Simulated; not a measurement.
# Ga started on a Zn site and Zn started on an Al site in spinel ZnAl2O4, 56 atoms, charge 0, part 2 of 2

unnamed code, PAW. Earlier steps stand in the parts before.

### 3 HSE06 on the final geometry

The input, in.yaml:

```yaml
crystal:
  lattice:
    - [8.090807, 0.000000, 0.000000]
    - [0.000000, 8.090807, 0.000000]
    - [0.000000, 0.000000, 8.090807]
  atoms:
    - { symbol: Ga, position: [0.873933, 0.374099, 0.376762] }
    - { symbol: Al, position: [0.499279, 0.999438, 0.002152] }
    - { symbol: Al, position: [0.748972, 0.998018, 0.250886] }
    - { symbol: Al, position: [0.000006, 0.500141, 0.996319] }
    - { symbol: Al, position: [0.249580, 0.749722, 0.000309] }
    - { symbol: Al, position: [0.999354, 0.998443, 0.499854] }
    - { symbol: Al, position: [0.498303, 0.499500, 0.499865] }
    - { symbol: Al, position: [0.251986, 0.250485, 0.499569] }
    - { symbol: Al, position: [0.252083, 0.499298, 0.250100] }
    - { symbol: Al, position: [0.497886, 0.249116, 0.250894] }
    - { symbol: Al, position: [0.750332, 0.752133, 0.499578] }
    - { symbol: Al, position: [0.249752, 0.000654, 0.750355] }
    - { symbol: Al, position: [0.752119, 0.500674, 0.751807] }
    - { symbol: Al, position: [0.999154, 0.752216, 0.250100] }
    - { symbol: Al, position: [0.000517, 0.252267, 0.751791] }
    - { symbol: Al, position: [0.500506, 0.749894, 0.750368] }
    - { symbol: O, position: [0.513396, 0.013524, 0.240933] }
    - { symbol: O, position: [0.736269, 0.236424, 0.258532] }
    - { symbol: O, position: [0.497661, 0.231574, 0.020405] }
    - { symbol: O, position: [0.731425, 0.997804, 0.020403] }
    - { symbol: O, position: [0.008005, 0.508156, 0.242596] }
    - { symbol: O, position: [0.233493, 0.733632, 0.238511] }
    - { symbol: O, position: [0.015314, 0.735847, 0.016366] }
    - { symbol: O, position: [0.235707, 0.515462, 0.016366] }
    - { symbol: O, position: [0.012839, 0.015771, 0.734488] }
    - { symbol: O, position: [0.235537, 0.236815, 0.731733] }
    - { symbol: O, position: [0.011901, 0.241572, 0.506742] }
    - { symbol: O, position: [0.233916, 0.014942, 0.513258] }
    - { symbol: O, position: [0.261890, 0.264831, 0.266713] }
    - { symbol: O, position: [0.487181, 0.486144, 0.264141] }
    - { symbol: O, position: [0.484588, 0.264686, 0.487345] }
    - { symbol: O, position: [0.263537, 0.487017, 0.485511] }
    - { symbol: O, position: [0.515613, 0.512994, 0.734492] }
    - { symbol: O, position: [0.736670, 0.735694, 0.731737] }
    - { symbol: O, position: [0.514798, 0.734067, 0.513265] }
    - { symbol: O, position: [0.741413, 0.512047, 0.506748] }
    - { symbol: O, position: [0.764684, 0.762033, 0.266726] }
    - { symbol: O, position: [0.985999, 0.987323, 0.264128] }
    - { symbol: O, position: [0.986873, 0.763673, 0.485512] }
    - { symbol: O, position: [0.764547, 0.984738, 0.487345] }
    - { symbol: O, position: [0.770112, 0.270263, 0.743600] }
    - { symbol: O, position: [0.988971, 0.489120, 0.760099] }
    - { symbol: O, position: [0.002618, 0.269378, 0.981963] }
    - { symbol: O, position: [0.769227, 0.502753, 0.981971] }
    - { symbol: O, position: [0.264583, 0.764731, 0.763159] }
    - { symbol: O, position: [0.485924, 0.986074, 0.763801] }
    - { symbol: O, position: [0.483227, 0.762241, 0.985982] }
    - { symbol: O, position: [0.262091, 0.983365, 0.985975] }
    - { symbol: Zn, position: [0.748712, 0.248839, 0.995640] }
    - { symbol: Zn, position: [0.373474, 0.873612, 0.376235] }
    - { symbol: Zn, position: [0.373765, 0.374316, 0.875552] }
    - { symbol: Zn, position: [0.126837, 0.125392, 0.123664] }
    - { symbol: Zn, position: [0.874190, 0.873937, 0.875565] }
    - { symbol: Zn, position: [0.625238, 0.626983, 0.123683] }
    - { symbol: Zn, position: [0.624739, 0.124877, 0.625447] }
    - { symbol: Zn, position: [0.127576, 0.627712, 0.624473] }
  symmetry: { detect: false }
kpoints:
  mp_grid: { grid: [1, 1, 1], shift: [0.25, 0.25, 0.25] }
hamiltonian:
  xc: hse06
scf:
  occupations: { method: fermi_dirac, width: 0.01 }
output:
  forces: true
  eigenvalues: true
  populations: true
  eigenstates: { kpoints: [[0.25, 0.25, 0.25]], e_range: [-6.0, 6.0], localisation: true }
```

The run is started by

```
> dft run in.yaml --threads 8 --pin off --max-ram 13300MiB --runs-dir r --events-out ev --progress --plain
```

Standard output:

```text
Pseudopotentials: kind: paw
Functional definition: HSE06
  parameter a = 0.25
  parameter omega = 0.11/bohr
  exchange = pbe_x - a*pbe_x_sr(omega) + a*exact_x_sr(omega)
  correlation = pbe_c
Crystal: 56 atoms, lattice volume = 529.634 Å³
Basis set: ecut = 420 eV, 10395 PW (Γ), exchange–correlation on 120×120×120 points (8 copies of the dense FFT grid, shifted against one another)
Bands: 229, of which v1, the nominal top of the filled ones, is band 173 counted from 1 (172 counted from 0)
Symmetry: 1 space group operations
k-points: 1
Non-local potential: Ga, projectors of the file, l = 0: 2, l = 1: 2, l = 2: 3, l = 3: 1
Non-local potential: Al, projectors of the file, l = 0: 2, l = 1: 2, l = 2: 1
Non-local potential: O, projectors of the file, l = 0: 2, l = 1: 2, l = 2: 1
Non-local potential: Zn, projectors of the file, l = 0: 2, l = 1: 2, l = 2: 3, l = 3: 1
PAW form: soft (Blöchl's): semilocal exchange-correlation on the pseudo side does not see the compensation charge
PAW frozen core: Ga, regenerated for the run's functional, and the local potential with it (the file was generated under x = pbe(κ = 0.804, μ = 0.2195149727645171), c = pbe(β = 0.06672455060314922))
PAW frozen core: Al, regenerated for the run's functional, and the local potential with it (the file was generated under x = pbe(κ = 0.804, μ = 0.2195149727645171), c = pbe(β = 0.06672455060314922))
PAW frozen core: O, regenerated for the run's functional, and the local potential with it (the file was generated under x = pbe(κ = 0.804, μ = 0.2195149727645171), c = pbe(β = 0.06672455060314922))
PAW frozen core: Zn, regenerated for the run's functional, and the local potential with it (the file was generated under x = pbe(κ = 0.804, μ = 0.2195149727645171), c = pbe(β = 0.06672455060314922))
PAW one-centre angular grid: Ga, 590 points (default); XC on 64 Gauss nodes
PAW one-centre angular grid: Al, 110 points (default); XC on 64 Gauss nodes
PAW one-centre angular grid: O, 110 points (default); XC on 96 Gauss nodes
PAW one-centre angular grid: Zn, 590 points (default); XC on 64 Gauss nodes
Initial density: superposition of atomic densities (neutral atoms: chi_scale 0, normalization atom), corrected by the library's trained network
Initial wavefunctions: pseudopotential atomic-orbital guess
Functional: x = pbe(κ = 0.804, μ = 0.2195149727645171), c = pbe(β = 0.06672455060314922), warm-up for x = pbe(κ = 0.804, μ = 0.2195149727645171) + 0.25 (exact − pbe) at short range (hse, ω = 0.20786987370883472 Å⁻¹), c = pbe(β = 0.06672455060314922); HSE06 as pw.x's `hse` composes it (authors' and Libxc's form: `xc: wpbeh`)
SCF iter   1: F=—  HF=-56618.294023 eV  |F-HF|=—  |Δ(HF+E_count)|=         —  Δρ=2.00e-3  dr2=1.76e-2  ethr=1.77e-3  ⟨swp⟩=12.0  Hψ=1271  notcnv=0
preconditioner: auto → none  [insulator: Δε(μ)=4.315 eV  Ē_g=16.003 eV  σ=0.010 eV  W_gap=1.00  n_scr=146 (ndim 8)  ℏωp=30.0 eV  f_vac=0.000  D(μ)=0.00/eV (n_scr^D=0)]
SCF iter   2: F=—  HF=-56618.299797 eV  |F-HF|=—  |Δ(HF+E_count)|=   5.77e-3  Δρ=9.28e-4  dr2=2.56e-3  ethr=5.10e-6  ⟨swp⟩=7.0  Hψ=841  notcnv=0
SCF iter   3: F=-56618.300583 eV  HF=-56618.300226 eV  |F-HF|=3.56e-4  |Δ(HF+E_count)|=   4.29e-4  Δρ=4.29e-4  dr2=5.31e-4  ethr=7.41e-7  ⟨swp⟩=4.0  Hψ=569  notcnv=0
SCF 1 stopped early in 3 iterations: F = -56618.300583 eV  dr2 = 5.31e-4
Initial density: handed on by an earlier stage of this run
Initial wavefunctions: those handed on with the density
Functional: x = pbe(κ = 0.804, μ = 0.2195149727645171) + 0.25 (exact − pbe) at short range (hse, ω = 0.20786987370883472 Å⁻¹), c = pbe(β = 0.06672455060314922); HSE06 as pw.x's `hse` composes it (authors' and Libxc's form: `xc: wpbeh`)
Exchange kernel: α = 0.2500, screened, ω = 0.2079 Å⁻¹, Wigner–Seitz truncation, v(0) = 785.7326 eV·Å³, q-mesh 1×1×1, nearest image of the exchange supercell L = 8.09 Å, pair-density grid 40×40×40, without the augmentation charges, whose exchange is taken in its separable form (sized by the pseudopotential files, 54×54×54 at the most)
Frozen-core exchange: fock
SCF iter   1: F=—  HF=-56623.602419 eV  |F-HF|=—  |Δ(HF+E_count)|=         —  Δρ=1.70e-2  dr2=7.91e-1  ethr=1.53e-6  ⟨swp⟩=12.0  Hψ=1239  notcnv=0
preconditioner: auto → none  [insulator: Δε(μ)=6.317 eV  Ē_g=18.805 eV  σ=0.010 eV  W_gap=1.00  n_scr=146 (ndim 8)  ℏωp=30.0 eV  f_vac=0.000  D(μ)=0.00/eV (n_scr^D=0)]
SCF iter   2: F=—  HF=-56623.345812 eV  |F-HF|=—  |Δ(HF+E_count)|=   2.57e-1  Δρ=4.08e-3  dr2=6.13e-2  ethr=1.53e-6  ⟨swp⟩=5.0  Hψ=941  notcnv=0
SCF iter   3: F=—  HF=-56623.464365 eV  |F-HF|=—  |Δ(HF+E_count)|=   1.19e-1  Δρ=4.25e-3  dr2=4.36e-2  ethr=1.53e-6  ⟨swp⟩=5.0  Hψ=897  notcnv=0
SCF iter   4: F=—  HF=-56623.454909 eV  |F-HF|=—  |Δ(HF+E_count)|=   9.46e-3  Δρ=1.54e-3  dr2=7.29e-3  ethr=1.53e-6  ⟨swp⟩=4.0  Hψ=622  notcnv=0
iter 5 solved again at ethr=6.40e-8 eV; its pass at ethr=1.41e-6 eV (dr2=2.21e-4 eV) is discarded
SCF iter   5: F=—  HF=-56623.454058 eV  |F-HF|=—  |Δ(HF+E_count)|=   8.51e-4  Δρ=2.50e-4  dr2=7.04e-4  ethr=6.40e-8  ⟨swp⟩=4.0  Hψ=1024  notcnv=0
eigensolver tolerance schedule calibrated: the retry pair's looser diagonalisation under-reported the residual by θ = 0.14 (0.10/decade); ethr = c·dr2/N_el runs at the constant in force after the calibration composes with the one it found (an armed cap, an earlier calibration), c = 9.5e-2
SCF iter   6: F=—  HF=-56623.459865 eV  |F-HF|=—  |Δ(HF+E_count)|=   5.81e-3  Δρ=5.24e-4  dr2=7.50e-4  ethr=6.40e-8  ⟨swp⟩=5.0  Hψ=829  notcnv=0
SCF iter   7: F=-56623.459424 eV  HF=-56623.459444 eV  |F-HF|=2.06e-5  |Δ(HF+E_count)|=   4.20e-4  Δρ=5.22e-5  dr2=1.21e-5  ethr=6.40e-8  ⟨swp⟩=4.0  Hψ=657  notcnv=0
SCF 2 stopped early in 7 iterations: F = -56623.459424 eV  dr2 = 1.21e-5
  Residual-converged pass: ⟨swp⟩=3.0  Hψ=575  notcnv=0  max |occ|·‖R‖ = 5.5e-6 eV (tolerance 6.7e-6 eV)  dr2=1.21e-5  dr2_onsite=2.21e-6  max |Δocc| = 0.0e0
[... from here the SCF cycle lines were not kept, up to the last twenty ...]
hybrid outer 1: dexx = +1.631e-1 eV, tail = 3.64e-4 eV
SCF iter   1: F=—  HF=-56623.454242 eV  |F-HF|=—  |Δ(HF+E_count)|=         —  Δρ=4.71e-5  dr2=1.48e-5  ethr=5.26e-7  ⟨swp⟩=8.0  Hψ=580  notcnv=0
preconditioner: auto → none  [insulator: Δε(μ)=6.219 eV  Ē_g=18.687 eV  σ=0.010 eV  W_gap=1.00  n_scr=146 (ndim 8)  ℏωp=30.0 eV  f_vac=0.000  D(μ)=0.00/eV (n_scr^D=0)]
SCF iter   2: F=—  HF=-56623.454246 eV  |F-HF|=—  |Δ(HF+E_count)|=   4.73e-6  Δρ=1.63e-5  dr2=1.06e-6  ethr=3.54e-9  ⟨swp⟩=4.0  Hψ=656  notcnv=0
SCF iter   3: F=—  HF=-56623.454252 eV  |F-HF|=—  |Δ(HF+E_count)|=   5.83e-6  Δρ=1.00e-5  dr2=3.13e-7  ethr=1.33e-10  ⟨swp⟩=7.0  Hψ=817  notcnv=0
SCF iter   4: F=—  HF=-56623.454252 eV  |F-HF|=—  |Δ(HF+E_count)|=   2.10e-8  Δρ=2.97e-6  dr2=3.18e-8  ethr=8.17e-11  ⟨swp⟩=3.0  Hψ=422  notcnv=0
SCF iter   5: F=-56623.454252 eV  HF=-56623.454252 eV  |F-HF|=1.42e-8  |Δ(HF+E_count)|=   1.04e-7  Δρ=2.07e-6  dr2=1.56e-8  ethr=5.01e-12  ⟨swp⟩=8.0  Hψ=731  notcnv=0
SCF 3 converged in 5 iterations: F = -56623.454252 eV  dr2 = 1.56e-8
  Residual-converged pass: ⟨swp⟩=2.0  Hψ=380  notcnv=0  max |occ|·‖R‖ = 1.7e-6 eV (tolerance 2.4e-6 eV)  dr2=1.56e-8  dr2_onsite=5.40e-9  max |Δocc| = 0.0e0
hybrid outer 2: dexx = +5.862e-6 eV, tail = 9.81e-8 eV, Δε = 2.48e-3 eV (about 5.19e-5 eV left of the loop's levels), ΔF = 4.20e-3 eV/Å (tail 5.50e-4)
NSCF: frozen V_eff on 1 k-points
hybrid SCF converged: 2 outer / 12 inner (+3 warm-up), last move |dexx| = 5.86e-6 eV, tail = 9.81e-8 eV
Stability not checked: this state was not tested for a lower state beside it, because the functional holds exact exchange (a hybrid, or Hartree-Fock), whose exchange loop this test does not read (fock_operator; see scf.lower_state_search)
Free energy (F): -56623.454251 eV
Harris-Foulkes:  -56623.454251 eV  (|F-HF|=1.42e-8)
Internal energy: -56623.454251 eV  (E = F + TS)
E sigma→0 (E₀):  -56623.454251 eV
Fermi energy:    9.930297 eV
--- Per-component energies (eV) ---
  E_band       = -106.860450
  E_kinetic    = 7304.700383
  E_local      = -26667.738747  (includes V_loc(G=0)·N_el)
  E_nonlocal   = 7060.615273
  E_hartree    = 10922.299459
  E_xc         = -3335.893472
  E_vxc        = -3173.436252  (∫ρ·V_xc dr)
  E_exx        = -1081.355416  (= α·E_x^exact, valence–valence)
  E_paw        = -28523.889655  (= ΣΔE_a)
  E_vpaw       = -4312.969237  (= ΣTr[D̂ρ^β])
  E_aug_tail   = 0.076641  (compensation charges beyond the density's cutoff)
  E_ewald      = -22305.980458
  E_core_change = 3.711743  (= ΣΔE_core)
  E_smearing   = -0.000000  (= −TS)
  E_closure    = -0.000002  (closes the sum)
  Σ components = -56623.454251   (vs F -56623.454251, Δ=0.00e0)
--- Forces (eV/Å), atoms counted from 1 ---
  atom   1  Ga    -0.01081433    -0.01280796     0.02287307
  atom   2  Al    -0.00387356    -0.00521582     0.01919887
  atom   3  Al    -0.02453917    -0.04100790    -0.00500269
  atom   4  Al    -0.00948673    -0.00756340    -0.06152086
  atom   5  Al     0.00593860     0.00628402    -0.00297263
  atom   6  Al    -0.00413795    -0.02873486    -0.00179721
  atom   7  Al    -0.02939390    -0.00422452    -0.00217119
  atom   8  Al     0.02656407     0.00354767    -0.00269521
  atom   9  Al     0.03213976    -0.00462356     0.00220289
  atom  10  Al    -0.04196238    -0.02475685    -0.00598596
  atom  11  Al     0.00460664     0.02724328    -0.00265416
  atom  12  Al     0.00589716    -0.00335671     0.00665143
  atom  13  Al     0.03116494    -0.00153243     0.03189995
  atom  14  Al    -0.00473017     0.03280535     0.00234385
  atom  15  Al    -0.00112791     0.03155251     0.03185909
  atom  16  Al    -0.00285091     0.00682615     0.00613340
  atom  17  O      0.10989165     0.11167925    -0.10358523
  atom  18  O      0.02179499     0.02073646     0.08035125
  atom  19  O      0.04740262    -0.15061811     0.16093762
  atom  20  O     -0.15048469     0.04794952     0.16107079
  atom  21  O     -0.02003002    -0.02070594     0.01806599
  atom  22  O     -0.12200239    -0.12170652    -0.10252818
  atom  23  O      0.12864170    -0.12777684     0.13249217
  atom  24  O     -0.12782296     0.12801173     0.13239794
  atom  25  O      0.11806316     0.12015207    -0.13465159
  atom  26  O     -0.11554567    -0.11389446    -0.13387559
  atom  27  O     -0.01368024     0.01232445    -0.03374949
  atom  28  O     -0.13433459     0.11518047     0.11621612
  atom  29  O      0.11528083     0.12836936     0.13826350
  atom  30  O     -0.12624055    -0.12535850     0.13357715
  atom  31  O     -0.13611460     0.13742806    -0.12213186
  atom  32  O      0.13649047    -0.11794736    -0.12863472
  atom  33  O      0.12073616     0.11696408    -0.13399907
  atom  34  O     -0.11358667    -0.11600849    -0.13291068
  atom  35  O      0.11490281    -0.13463164     0.11628042
  atom  36  O      0.01248155    -0.01301494    -0.03312202
  atom  37  O      0.12851572     0.11493170     0.13736120
  atom  38  O     -0.12535083    -0.12636499     0.13397638
  atom  39  O     -0.11804190     0.13715590    -0.12876153
  atom  40  O      0.13743637    -0.13664226    -0.12272463
  atom  41  O      0.15204920     0.15210097     0.06092001
  atom  42  O     -0.10762474    -0.10777488     0.12498832
  atom  43  O     -0.05202322     0.16159809    -0.16627247
  atom  44  O      0.16215363    -0.05138209    -0.16581269
  atom  45  O      0.11222835     0.11203777     0.10316258
  atom  46  O     -0.12276018    -0.12274010     0.11972293
  atom  47  O     -0.13559295     0.12158002    -0.12499118
  atom  48  O      0.12159935    -0.13450113    -0.12453657
  atom  49  Zn     0.01140274     0.01271605    -0.00076941
  atom  50  Zn     0.00679741     0.00727641     0.00057263
  atom  51  Zn    -0.01246760     0.00313143     0.00492269
  atom  52  Zn     0.01307091    -0.00198455    -0.00326300
  atom  53  Zn     0.00212236    -0.01463020     0.00373526
  atom  54  Zn    -0.00091269     0.01265605    -0.00478618
  atom  55  Zn    -0.00729807    -0.00683513    -0.01985454
  atom  56  Zn    -0.00452603    -0.00392802     0.00350705
  max |Σ_I F_I| component: 7.60e-5 eV/Å
--- Band table (eV) ---
  k-point 0: bands = ["-14.1554", "-13.8421", "-13.7604", "-13.6012", "-13.2801", "-13.2667", "-12.9847", "-12.8382", "-12.6421", "-12.6291", "-12.5962", "-12.3979", "-12.3265", "-12.2821", "-12.2111", "-12.1364", "-12.0695", "-12.0247", "-12.0133", "-11.9818", "-11.9669", "-11.9041", "-11.8722", "-11.8589", "-11.8174", "-11.7522", "-11.7469", "-11.6450", "-11.5925", "-11.5715", "-11.5342", "-11.5152", "-8.6349", "-8.6169", "-8.5117", "-8.4936", "-8.4471", "-0.9089", "-0.2619", "-0.1616", "-0.1353", "-0.1083", "-0.0955", "-0.0723", "-0.0040", "0.0054", "0.0547", "0.1529", "0.1763", "0.2584", "0.2855", "0.3323", "0.3526", "0.4133", "0.4341", "0.4644", "0.5170", "0.5597", "0.6147", "0.7117", "0.7290", "0.7450", "0.7957", "0.8027", "0.8440", "0.8635", "0.9180", "0.9519", "0.9772", "1.0070", "1.0540", "1.0630", "1.1043", "1.1293", "1.1496", "1.1662", "1.1973", "1.2060", "1.2338", "1.2839", "1.3398", "1.3502", "1.4485", "1.4533", "1.5298", "1.5757", "1.5862", "1.6320", "1.6476", "1.7519", "1.7737", "1.8740", "1.8790", "1.9658", "2.0470", "2.0883", "2.1220", "2.1459", "2.2009", "2.2828", "2.3249", "2.4146", "2.4265", "2.4796", "2.6336", "2.7469", "2.7923", "2.8560", "2.8929", "2.9446", "3.0163", "3.1171", "3.1641", "3.2367", "3.2748", "3.3573", "3.4265", "3.5206", "3.5554", "3.6166", "3.6579", "3.7300", "3.8601", "3.9121", "3.9255", "4.0174", "4.0676", "4.0700", "4.2581", "4.2909", "4.3340", "4.3512", "4.4061", "4.4442", "4.5584", "4.5805", "4.6041", "4.6890", "4.6908", "4.7510", "4.7786", "4.8163", "4.8301", "4.8484", "4.9320", "4.9683", "5.0313", "5.0741", "5.1080", "5.1368", "5.1377", "5.1463", "5.1806", "5.2286", "5.2409", "5.3150", "5.3231", "5.3594", "5.4340", "5.4425", "5.5975", "5.7271", "5.7497", "5.7999", "5.8266", "5.8737", "5.8864", "5.9232", "5.9337", "6.2551", "6.2648", "6.6031", "6.8212", "13.0394", "14.2354", "14.7265", "14.7269", "15.2064", "15.3834", "15.4894", "15.5746", "16.1614", "16.3132", "16.4132", "16.6613", "16.6678", "16.7144", "17.0670", "17.1276", "17.1697", "17.4782", "17.5567", "17.6468", "17.6842", "17.7651", "17.8076", "18.2551", "18.4480", "18.5474", "18.7237", "18.7892", "18.9074", "18.9140", "19.1295", "19.1657", "19.3030", "19.4726", "19.5172", "19.5642", "19.6725", "19.7121", "19.8618", "19.9513", "20.0355", "20.0497", "20.1963", "20.2200", "20.2950", "20.3584", "20.3795", "20.5333", "20.6200", "20.6896", "20.7370", "20.7469", "20.8172", "20.9145", "20.9672", "21.0372"]
--- Löwdin populations: 56 sites ---
  site symbol       q [e]
     0     Ga     11.8895
     1     Al      1.7694
     2     Al      1.7542
     3     Al      1.7550
     4     Al      1.7381
     5     Al      1.7322
     6     Al      1.7322
     7     Al      1.7309
     8     Al      1.7280
     9     Al      1.7542
    10     Al      1.7309
    11     Al      1.7377
    12     Al      1.7574
    13     Al      1.7280
    14     Al      1.7575
    15     Al      1.7377
    16      O      6.9400
    17      O      6.8332
    18      O      7.0251
    19      O      7.0251
    20      O      6.7702
    21      O      6.9325
    22      O      6.9312
    23      O      6.9312
    24      O      6.9299
    25      O      6.9316
    26      O      6.7713
    27      O      6.9324
    28      O      6.9333
    29      O      6.9315
    30      O      6.9331
    31      O      6.9342
    32      O      6.9299
    33      O      6.9316
    34      O      6.9324
    35      O      6.7713
    36      O      6.9333
    37      O      6.9315
    38      O      6.9341
    39      O      6.9331
    40      O      7.0253
    41      O      6.9426
    42      O      7.0247
    43      O      7.0247
    44      O      6.9371
    45      O      6.9345
    46      O      6.9360
    47      O      6.9361
    48     Zn     10.4270
    49     Zn     10.4443
    50     Zn     10.4468
    51     Zn     10.4428
    52     Zn     10.4468
    53     Zn     10.4428
    54     Zn     10.4445
    55     Zn     10.4406
  spilling = 0.007768 (of n_electrons = 346.000000)
```

Run time: 46 s. Hardware: 8 threads of Intel Xeon 6975P-C, shared host; peak memory 2.7 GiB.

Spacing of the frontier levels at the single k point (¼, ¼, ¼): 6.22 eV (6.821 to 13.039 eV).

The states next to the gap (eigenstates.tsv), from the top filled level:

| level (eV) | spin | filling | atoms sharing it | main element | its share | largest atom |
| --- | --- | --- | --- | --- | --- | --- |
| -0.57 | both | 2.00 | 27.9 | O | 0.84 | – |
| -0.56 | both | 2.00 | 30.8 | O | 0.84 | – |
| -0.22 | both | 2.00 | 8.2 | O | 0.79 | O41 (0.28) |
| 0.00 | both | 2.00 | 8.1 | O | 0.78 | O44 (0.16) |
| 6.22 | both | 0.00 | 34.6 | O | 0.58 | – |

The largest force by HSE06 is 0.24 eV/Å, on O43: the geometry is not this level's minimum.

### 4 What came out

What follows sums up all 2 parts.

```
             level                  time  top filled to lowest empty (eV)
PBEsol, relaxation  11 s (8 CPU threads)                             4.15
             HSE06  46 s (8 CPU threads)                             6.22
```

| quantity | value |
| --- | --- |
| relaxation | 5 recorded steps, 2.32 eV gained |
| largest shift | 0.20 Å (O41) |

**In words.** The relaxation lowers the energy by 2.32 eV; the largest shift is 0.20 Å (O41). At the same k points, PBEsol gives a spacing 2.07 eV smaller than the 6.22 eV of HSE06. In a defect cell this spacing can involve defect levels, so it need not be the gap.
